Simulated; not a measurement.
## Cs, A15: geometry optimisation

Level of theory: DFT, PBE, plane waves (420 eV) with PAW, scalar-relativistic.

k-point mesh 3×3×3, Fermi-Dirac smearing 0.1 eV, no spin polarisation. Cell and atoms relax.

Starting structure:

```yaml
crystal:
  lattice:
    - [9.5958393591, 0.0, 0.0]
    - [0.0, 9.5958393591, 0.0]
    - [0.0, 0.0, 9.5958393591]
  atoms:
    - { symbol: Cs, position: [0.0, 0.0, 0.0] }
    - { symbol: Cs, position: [0.5, 0.5, 0.5] }
    - { symbol: Cs, position: [0.25, 0.0, 0.5] }
    - { symbol: Cs, position: [0.75, 0.0, 0.5] }
    - { symbol: Cs, position: [0.5, 0.25, 0.0] }
    - { symbol: Cs, position: [0.5, 0.75, 0.0] }
    - { symbol: Cs, position: [0.0, 0.5, 0.25] }
    - { symbol: Cs, position: [0.0, 0.5, 0.75] }
hamiltonian:
  xc: pbe
  pseudopotentials:
    kind: paw
    paw:
      Cs: "pseudopotentials/Cs.paw"
basis:
  ecutwfc: 420
  fft_grid_basis: typed
kpoints:
  mp_grid: { grid: [3, 3, 3], shift: [0, 0, 0] }
magnetization:
  spin_polarized: false
scf:
  occupations: { method: fermi_dirac, width: 0.1 }
relax:
  max_steps: 60
  f_tol: 0.01
  cell: {}
```

Question: What cell does the relaxation end in?

Answer: Pm-3n with a = 9.799 Å; 117.60 Å³ per atom against 110.45 at the start (6.5 %).

Question: How much energy does the relaxation gain?

Answer: 3.2 meV per atom.

Path of the relaxation (the plane waves are chosen anew near the end, which can shift the energy a little):

| step | E − E(final) (meV/atom) | V (Å³/atom) | P (GPa) | max force (eV/Å) |
| --- | --- | --- | --- | --- |
| 0 | 3.19 | 110.448 | 0.14 | 0.000 |
| 1 | 2.64 | 111.113 | 0.13 | 0.000 |
| 2 | 0.01 | 117.595 | 0.01 | 0.000 |
| 3 | 0.00 | 117.595 | 0.01 | 0.000 |

Time and hardware: the PBE relaxation behind this (8 atoms in its input) took 74 s (wall time) on 2 threads (processor not recorded). The program was a development build.
